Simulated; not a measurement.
MgZn3O4 (P-43m) at 2 levels of theory

One geometry, relaxed with PBE; plane waves with PAW potentials, scalar-relativistic. No spin polarisation. Gaps are the least over mesh and band path; pressure is positive in compression.

```cif
data_structure
_symmetry_space_group_name_H-M 'P 1'
_symmetry_Int_Tables_number 1
_cell_length_a 4.6130
_cell_length_b 4.6130
_cell_length_c 4.6130
_cell_angle_alpha 90.000
_cell_angle_beta 90.000
_cell_angle_gamma 90.000
_cell_volume 98.16
loop_
_atom_site_label
_atom_site_type_symbol
_atom_site_fract_x
_atom_site_fract_y
_atom_site_fract_z
_atom_site_occupancy
Mg1 Mg 0.00000 0.00000 0.00000 1
Zn1 Zn 0.50000 0.00000 0.50000 1
Zn2 Zn 0.50000 0.50000 0.00000 1
Zn3 Zn 0.00000 0.50000 0.50000 1
O1 O 0.24832 0.75168 0.75168 1
O2 O 0.24832 0.24832 0.24832 1
O3 O 0.75168 0.75168 0.24832 1
O4 O 0.75168 0.24832 0.75168 1
```

```csv
level,cutoff (eV),k mesh,gap (eV),pressure (GPa)
PBE,420,6×6×6,1.29,0.0
```

**Question.** What comes out on the same cell with r2SCAN?

**Answer.**
```csv
level,cutoff (eV),k mesh,gap (eV),pressure (GPa)
r2SCAN,500,6×6×6,1.75,-5.2
```

The cell was found from a structure generator's guess, not taken from experiment.

Wall-clock times with 8 atoms in the input, where recorded: PBE cell relaxation, 15 s; PBE single point, 72 s; r2SCAN single point, 88 s. They ran on one thread of Intel Xeon 6975P-C (Granite Rapids). Each time covers all that its run computed. The hosts were shared with other jobs. The program was a development build.
